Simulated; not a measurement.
The cell is an ordered 8-atom cell of LaScN2 on the wurtzite lattice (Pmc2_1); cell and atoms were relaxed with r2SCAN. It is orthorhombic, Pmc2_1 (No. 26); a = 3.828 Å, b = 6.620 Å, c = 5.626 Å in the conventional setting, 17.82 Å³ an atom. Around Sc lie 4 N at 2.07–2.19 Å; around La lie 4 N at 2.36–2.54 Å; around N lie 2 Sc at 2.07–2.09 Å and 2 La at 2.36 Å; around N lie 2 Sc at 2.19 Å and 2 La at 2.49–2.54 Å.

```xyz
8
Lattice="3.8276 0.0000 0.0000 0.0000 6.6204 0.0000 0.0000 0.0000 5.6259" Properties=species:S:1:pos:R:3 pbc="T T T"
Sc    0.0000    2.2499    0.0603
La    1.9138    5.4024    0.1336
La    1.9138    1.2180    2.9466
Sc    0.0000    4.3705    2.8733
N     0.0000    2.4200    3.6195
N     1.9138    5.3676    3.2190
N     1.9138    1.2528    0.4060
N     0.0000    4.2004    0.8065
```

4 runs of a PAW code on this cell differ in the functional (and in the settings that go with it). Levels are in eV from each run's valence top; v1 is the last filled band, c1 the first empty one.

Run A, mean stress 0.0 GPa (compression positive):

| point | v2 | v1 | c1 | c2 |
| --- | --- | --- | --- | --- |
| Γ | -0.83 | -0.58 | 1.74 | 2.26 |
| X | -0.57 | -0.52 | 2.02 | 2.17 |
| S | -0.57 | 0.00 | 1.68 | 2.92 |

Run B, mean stress -0.9 GPa (compression positive):

| point | v2 | v1 | c1 | c2 |
| --- | --- | --- | --- | --- |
| Γ | -0.95 | -0.67 | 3.08 | 3.58 |
| X | -0.65 | -0.61 | 3.40 | 3.54 |
| S | -0.66 | 0.00 | 3.02 | 4.40 |

Run C, mean stress -0.9 GPa (compression positive):

| point | v2 | v1 | c1 | c2 |
| --- | --- | --- | --- | --- |
| Γ | -0.93 | -0.66 | 2.39 | 2.87 |
| X | -0.64 | -0.60 | 2.68 | 2.82 |
| S | -0.64 | 0.00 | 2.31 | 3.68 |

Run D, mean stress +0.8 GPa (compression positive):

| point | v2 | v1 | c1 | c2 |
| --- | --- | --- | --- | --- |
| Γ | -0.79 | -0.57 | 1.41 | 1.95 |
| X | -0.56 | -0.50 | 1.72 | 1.88 |
| S | -0.57 | 0.00 | 1.40 | 2.55 |

**Question.** Match the runs to PBE, r2SCAN, HSE06, PBE0.

**Answer.** A is r2SCAN, B is PBE0, C is HSE06, D is PBE. In order of the gap: PBE 1.40, r2SCAN 1.68, HSE06 2.31, PBE0 3.02 eV. The stress vanishes for r2SCAN, which relaxed the cell.

Simulation only: spin-unpolarised, and no claim that this is the phase found in nature.

The runs are scalar-relativistic, without spin-orbit coupling.

The program warns that its thresholds are loose for a hybrid's stress.

The meshes of the hybrids are coarse, so their gaps aren't converged to the digits shown.

Wall-clock times with 8 atoms in the input: PBE band structure, 23 s; r2SCAN single point, 23 s; r2SCAN relaxation, 1.7 min; PBE relaxation, 1.9 min; PBE0 single point, 2.7 min; HSE06 single point, 2.9 min. They ran on 4 threads of Arm Neoverse V1. Launch command: `dft run input.yaml --threads 4 --pin off --max-ram 6451MiB --backend cpu --events-out ev --progress --plain --runs-dir out`. This isn't a like-for-like benchmark. The hosts were shared with other jobs. The program was a development build.
